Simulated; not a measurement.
# YAl3, a known structure type with other elements, at an estimated volume

```yaml
crystal:
  lattice:
    - [4.03144, 0.00000, 0.00000]
    - [0.00000, 4.03144, 0.00000]
    - [0.00000, 0.00000, 4.03144]
  atoms:
    - { symbol: Al, position: [0.00000, 0.50000, 0.50000] }
    - { symbol: Al, position: [0.50000, 0.00000, 0.50000] }
    - { symbol: Al, position: [0.50000, 0.50000, 0.00000] }
    - { symbol: Y, position: [0.00000, 0.00000, 0.00000] }
```

Single point with PBE, no spin polarisation. Cutoff 420 eV, PAW datasets, 8×8×8 Γ-centred k mesh, fermi-dirac filling (width 0.1 eV).

- Stress: The pressure is 17.9 GPa (compression positive), so with the atoms held at these fractions the cell would first expand.
- Charges: Bader charges in e: Y +0.94, Al -0.31. In the mean Y gives up most and Al takes most.
- Electronic structure: It is a metal, with about 1.1 states/eV a cell as the mean within 0.25 eV of the Fermi level, mostly Al p (46 %) and Y d (41 %).
- Formation energy: -0.28 eV an atom against the elements' usual phases (free molecules for gases, crystals otherwise, with no correction for O₂ or N₂), so it is bound against them; other compounds may still compete. Relaxing would lower it.

Origin: a known structure type with other elements, at an estimated volume, so it need not be a known compound. Caveats: atoms or cell far from equilibrium.

Time and hardware: the run behind this (4 atoms in its input) needed 15 s (wall time) on one thread (processor not recorded). The program was a development build.
